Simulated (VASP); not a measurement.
A run of VASP 6.6.1 is set up as follows.

Contents of INCAR:

```
PREC = Accurate
ENCUT = 520
EDIFF = 1E-6
ISMEAR = 0
SIGMA = 0.03
LREAL = F
LASPH = T
NELM = 80
ALGO = Normal
ISIF = 2
LWAVE = F
LCHARG = T
LDIPOL = T
IDIPOL = 3
DIPOL = 0.5 0.5 0.500
GGA = PE
LVHAR = T
LVACPOTAV = T
KPAR = 2
```

KPOINTS

```
Automatic mesh
0
Gamma
  9 9 1
```

Contents of POSCAR:

```
LiF                                     
1.0
    2.8666675000      0.0000000000      0.0000000000
    0.0000000000      2.8666675000      0.0000000000
    0.0000000000      0.0000000000     16.0270400000
  Li              F             
     2     2
Direct
     0.0000000000000000    0.0000000000000000    0.4401322818607945
     0.5000000000000000    0.5000000000000000    0.5598677181392057
     0.5000000000000000    0.5000000000000000    0.4351200383452381
     0.0000000000000000    0.0000000000000000    0.5648799616547620
```

Potentials or basis: VASP PAW PBE potentials, release 64 (Li_sv, F).

Launch:

```bash
$ cat potpaw_PBE.64/Li_sv/POTCAR potpaw_PBE.64/F/POTCAR > POTCAR
$ mpirun -np 2 vasp_std > vasp.out
```

(1) Estimate the ionisation potential of the upper face.

(2) What does it give for the band gap on the k mesh?

(3) What does it give for the largest force?

## Answers

(1) 7.68 eV.

(2) 6.77 eV, indirect (least direct gap 6.86 eV).

(3) 0.003 eV/Å.

Timing: the VASP run behind this took 23 s (wall time) on 2 MPI ranks of Intel Xeon Platinum 8259CL (Skylake/Cascade Lake). The host was shared, so the time is rough.
